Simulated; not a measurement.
Field gradients at the nuclei in TiO under strain

The cell is a COD entry, relaxed with PBE at fixed cell and then changed (z compressed by 1 %, ions relaxed).

```cif
data_structure
_symmetry_space_group_name_H-M 'P 1'
_symmetry_Int_Tables_number 1
_cell_length_a 5.1086
_cell_length_b 5.1086
_cell_length_c 5.8018
_cell_angle_alpha 106.133
_cell_angle_beta 106.133
_cell_angle_gamma 47.832
_cell_volume 106.91
loop_
_atom_site_label
_atom_site_type_symbol
_atom_site_fract_x
_atom_site_fract_y
_atom_site_fract_z
_atom_site_occupancy
Ti1 Ti 0.00000 0.00000 0.50000 1
Ti2 Ti 0.33844 0.33844 0.17406 1
Ti3 Ti 0.66156 0.66156 0.82594 1
Ti4 Ti 0.35042 0.35042 0.67465 1
Ti5 Ti 0.64958 0.64958 0.32535 1
O6 O 0.17071 0.17071 0.34247 1
O7 O 0.82929 0.82929 0.65753 1
O8 O 0.17234 0.17234 0.83180 1
O9 O 0.82766 0.82766 0.16820 1
O10 O 0.50000 0.50000 0.00000 1
```

Atom numbers follow the list; atoms alike are taken as one site, whose name carries the number of the first.

Level of theory: DFT, PBE, plane waves and PAW, scalar-relativistic, collinear spin, 420 eV cutoff, Γ-centred 10×10×7 k-points, Fermi–Dirac smearing 0.05 eV. Start moments as typed (μB): 2 on each Ti, none on the rest.

V_zz is the principal component of the electric field gradient with the largest magnitude, η = (V_xx − V_yy)/V_zz and C_Q = eQV_zz/h.

⁴⁷Ti: I = 5/2, Q = 302.0 mb; O-17: I = 5/2, Q = -25.58 mb. Quadrupole moments are those of Pyykkö's year-2017 table.

```tsv
site	atoms (order as listed)	first shell	V_zz (10²¹ V/m²)	η	C_Q (MHz)
Ti1	1	4 O at 2.06–2.10 Å	-6.73	0.39	-49.1
Ti2	2, 3	5 O at 2.06–2.12 Å	-2.64	0.03	-19.3
Ti4	4, 5	5 O at 1.98–2.14 Å	-3.22	0.55	-23.5
O6	6, 7	5 Ti at 2.06–2.14 Å	1.42	0.59	-0.876
O8	8, 9	5 Ti at 2.07–2.13 Å	0.71	0.20	-0.441
O10	10	4 Ti at 1.98–2.06 Å	-2.86	0.52	1.77
```

The run finds no gap above 0.1 eV (a metal, or nearly one), so the gradients can move by 10 % or more with the k-mesh. Semilocal functionals can leave a metal where correlation in the d or f shell opens a gap in the real compound, and that would change the values at and beside Ti. The start moments die out, and the run ends without spin.

The relaxation (3 steps) took 99 s of wall time (6.1 min of CPU time) and 2.2 GiB at its peak, on 4 threads of Intel Xeon 6975P-C (Granite Rapids) (x86_64; 16 cores open to the job, memory cap 8.0 GiB, no GPU), a shared host with a load of 0.5 a core.
